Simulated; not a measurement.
# SrCrF6: input and output

Input file of the program:

```yaml
crystal:
  lattice:
    - [3.611874, 2.034364, 2.358749]
    - [-3.628529, 2.047315, 2.37301]
    - [0.002888, -3.984509, 2.278712]
  atoms:
    - { symbol: Sr, position: [0.505863, 0.495902, 0.500877] }
    - { symbol: F, position: [0.269502, 0.892177, 0.260093] }
    - { symbol: F, position: [0.262344, 0.255816, 0.906859] }
    - { symbol: F, position: [0.861981, 0.270391, 0.241529] }
    - { symbol: F, position: [0.743554, 0.115413, 0.729287] }
    - { symbol: F, position: [0.124073, 0.725844, 0.723847] }
    - { symbol: F, position: [0.747439, 0.746773, 0.117238] }
    - { symbol: Cr, position: [0.017432, 0.993933, 0.007105], spin: 3, spin_axis: [0.75729, 0.42654, 0.49455] }
kpoints:
  mp_grid: { grid: [4, 4, 4], shift: [0.5, 0.0, 0.0] }
magnetization:
  noncollinear: true
  spin_orbit: true
scf:
  occupations: { method: fermi_dirac }
  lower_state_search: "off"
  max_iter: 200
hamiltonian:
  pseudopotentials: { kind: paw_fr }
  xc: pbesol
basis:
  ecutwfc: 420
  fft_grid_basis: typed
output:
  forces: true
  stress: true
  eigenvalues: true
  bader: true
  populations: true
  elf: true
  write_potential: true
  volumetric_format: npy
  dos:
    e_range: [-12, 8]
    de: 0.05
    projected: { site_lists: { Cr: [Cr], F: [F], Sr: [Sr] } }
    method: { smearing: { sigma: 0.1, scheme: gaussian } }
checkpoint:
  read: saved_state
```

The saved state is an earlier solution for the same cell, perhaps on another mesh. Magnetic state (reached from a saved solution, and it need not be the lowest): Cr8 along (0.16, 0.68, 0.72).

Output (shortened):

```
SCF iter   1: F=—  Δρ=1.30e-2  dr2=1.12e-2  dr2_m=8.01e-3  |M|=2.00e0 ∫|m|=2.14e0 μB mc-row=1.4e-5 uncertified=3
SCF iter   2: F=—  Δρ=9.16e-3  dr2=5.12e-3  dr2_m=2.68e-4  |M|=2.00e0 ∫|m|=2.14e0 μB mc-row=0.0e0
SCF iter   3: F=—  Δρ=2.13e-3  dr2=4.75e-4  dr2_m=1.24e-4  |M|=2.00e0 ∫|m|=2.14e0 μB mc-row=0.0e0
SCF iter   4: F=—  Δρ=4.85e-4  dr2=1.02e-4  dr2_m=5.67e-5  |M|=2.00e0 ∫|m|=2.14e0 μB mc-row=0.0e0
SCF iter   5: F=—  Δρ=3.37e-4  dr2=2.08e-5  dr2_m=2.82e-5  |M|=2.00e0 ∫|m|=2.14e0 μB mc-row=0.0e0
SCF iter   6: F=—  Δρ=2.37e-4  dr2=9.20e-6  dr2_m=1.37e-5  |M|=2.00e0 ∫|m|=2.14e0 μB mc-row=0.0e0
SCF iter   7: F=—  Δρ=1.66e-4  dr2=1.96e-6  dr2_m=6.85e-6  |M|=2.00e0 ∫|m|=2.14e0 μB mc-row=0.0e0
SCF iter   8: F=—  Δρ=1.17e-4  dr2=1.40e-6  dr2_m=3.38e-6  |M|=2.00e0 ∫|m|=2.14e0 μB mc-row=0.0e0
SCF iter   9: F=—  Δρ=1.64e-5  dr2=4.41e-7  dr2_m=1.72e-8  |M|=2.00e0 ∫|m|=2.14e0 μB mc-row=0.0e0
SCF iter  10: F=—  Δρ=1.15e-5  dr2=2.90e-7  dr2_m=7.45e-9  |M|=2.00e0 ∫|m|=2.14e0 μB mc-row=0.0e0
SCF iter  11: F=—  Δρ=1.36e-5  dr2=1.80e-7  dr2_m=5.97e-9  |M|=2.00e0 ∫|m|=2.14e0 μB mc-row=0.0e0
SCF iter  12: F=-11651.6194 eV  Δρ=3.59e-6  dr2=8.80e-9  dr2_m=3.84e-9  |M|=2.00e0 ∫|m|=2.14e0 μB mc-row=0.0e0
Magnetization: |M| = 1.9988 μB,  M = (+0.3273, +1.3525, +1.4349) μB
Absolute magnetization: 2.1539 μB (∫|m|, with the PAW one-centre terms)
  site 0: m = (+0.0001, +0.0003, +0.0003) μB, |m| = 0.0004 μB  (R = 1.03 Å)
  site 1: m = (+0.0040, +0.0161, +0.0172) μB, |m| = 0.0238 μB  (R = 0.71 Å)
  site 2: m = (+0.0029, +0.0117, +0.0121) μB, |m| = 0.0171 μB  (R = 0.71 Å)
  site 3: m = (+0.0005, +0.0024, +0.0027) μB, |m| = 0.0037 μB  (R = 0.78 Å)
  site 4: m = (-0.0005, -0.0025, -0.0026) μB, |m| = 0.0036 μB  (R = 0.79 Å)
  site 5: m = (+0.0014, +0.0066, +0.0072) μB, |m| = 0.0098 μB  (R = 0.78 Å)
  site 6: m = (+0.0017, +0.0073, +0.0075) μB, |m| = 0.0106 μB  (R = 0.74 Å)
  site 7: m = (+0.2465, +1.0183, +1.0804) μB, |m| = 1.5050 μB  (R = 0.71 Å)
Free energy (F): -11651.6194 eV
Harris-Foulkes:  -11651.6194 eV  (|F-HF|=1.08e-9)
Internal energy: -11651.4812 eV  (E = F + TS)
E sigma→0 (E₀):  -11651.5503 eV
Entropy (-TS):   -0.1382 eV (-17.271 meV/atom)
Fermi energy:    5.5269 eV
--- Per-component energies (eV) ---
  E_band       = -625.1164
  E_kinetic    = 1817.1256
  E_local      = -6412.4539  (includes V_loc(G=0)·N_el)
  E_nonlocal   = 724.1734
  E_hartree    = 2429.1000
  E_xc         = -779.5574
  E_vxc        = -944.2307  (∫ρ·V_xc dr)
  E_paw        = -4970.4144  (= ΣΔE_a)
  E_vpaw       = -667.9420  (= ΣTr[D̂ρ^β])
  E_aug_tail   = 0.0126  (compensation charges beyond the density's cutoff)
  E_ewald      = -4460.0175
  E_core_change = 0.5503  (= ΣΔE_core)
  E_smearing   = -0.1382  (= −TS)
--- Forces (eV/Å), atoms counted from 1 ---
  atom   1  Sr     0.2165     0.0101     0.2342
  atom   2  F      0.6431    -0.4538     1.3309
  atom   3  F      0.0601     1.1982     1.5007
  atom   4  F      1.2598     0.1296     0.7602
  atom   5  F      1.0670    -0.3370    -0.6064
  atom   6  F     -0.7855    -0.5645    -0.0884
  atom   7  F      0.0507    -0.1553    -1.0040
  atom   8  Cr    -2.5117     0.1727    -2.1273
--- Stress (GPa, compression-positive) ---
       -6.9719      -2.1512       1.7987
       -2.1513       4.7655       1.8858
        1.7986       1.8858       6.0256
  P = ⅓ Tr σ = 1.2731 GPa (12.731 kbar)
--- Bader charges: 8 sites ---
  site symbol  charge [e]  shift [e]  m_x [muB]  m_y [muB]  m_z [muB]
     0     Sr      1.7528     0.0000     0.0004     0.0015     0.0016
     1      F     -0.6133     0.0024     0.0070     0.0285     0.0304
     2      F     -0.6293     0.0024     0.0057     0.0235     0.0245
     3      F     -0.6689     0.0006     0.0026     0.0111     0.0119
     4      F     -0.6845     0.0005     0.0013     0.0050     0.0053
     5      F     -0.6747     0.0007     0.0037     0.0162     0.0174
     6      F     -0.6474     0.0016     0.0042     0.0176     0.0184
     7     Cr      2.1653     0.0082     0.3024     1.2493     1.3254
```

Total energies depend on the potentials used, so only differences within one code and one set of settings carry meaning.

Origin: a strained cell with displaced atoms, so it need not be a known compound. Caveats: the SCF threshold is loose for a stress; the k mesh is coarse if the cell is a metal; atoms or cell far from equilibrium.

Cost: the run behind this (8 atoms in its input) took 89 s of wall time on 4 threads (processor not recorded). The program was a development build.
